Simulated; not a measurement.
## What DFT gives for CoPdCO2

```yaml
crystal:
  lattice:
    - [1.51953, 2.64998, 0.00011]
    - [-1.52710, 2.65435, -0.00463]
    - [0.01246, -1.77358, 6.34930]
  atoms:
    - { symbol: Pd, position: [0.00365, 0.98226, 0.98632] }
    - { symbol: Co, position: [0.49823, 0.52513, 0.48179] }
    - { symbol: O, position: [0.13206, 0.09087, 0.32809] }
    - { symbol: O, position: [0.90054, 0.85762, 0.64969] }
    - { symbol: C, position: [0.17701, 0.24749, 0.74163] }
```

Level: PBEsol, with U_eff = 1.8 eV on Co d, U_eff = 1.01 eV on Pd d (all-electron-ortho-atomic projectors), spin-orbit coupling; 420 eV; 7×7×3 (shifted by 0, 0, 0.5 steps) mesh; fermi-dirac occupations (width 0.1 eV); the program, fixed geometry.

Magnetic state (reached from a saved solution, and it need not be the lowest): Co2 along (0.20, -0.57, -0.80).

Task: Give the spin moments.

Result: Co2 1.31 μB of spin moment in Bader basins; net size 1.09 μB a cell.

Task: Where is the largest force?

Result: The largest is on C5: 2.05 eV/Å, components (-0.51, -1.51, 1.28). It makes 63° with the line to a nearest neighbour, O4 at 1.72 Å.

Task: How is the charge shared?

Result: Bader charges in e: Co +1.17, Pd +0.42, C +0.09, O -0.92 to -0.76. In the mean Co gives up most and O takes most.

Task: Metal or insulator?

Result: It is a metal, with about 2.2 states/eV a cell as the mean within 0.25 eV of the Fermi level, mostly Co d (32 %), O p (29 %) and Pd d (24 %).

Origin: a cell with a point defect, so it need not be a known compound. Caveats: another magnetic order, which this cell may not hold, can open a gap; the k mesh is coarse if the cell is a metal; atoms or cell far from equilibrium; the SCF threshold is loose for a stress.

Timing: the run behind this (5 atoms in its input) needed 97 s on 2 threads (processor not recorded). The program was a development build.
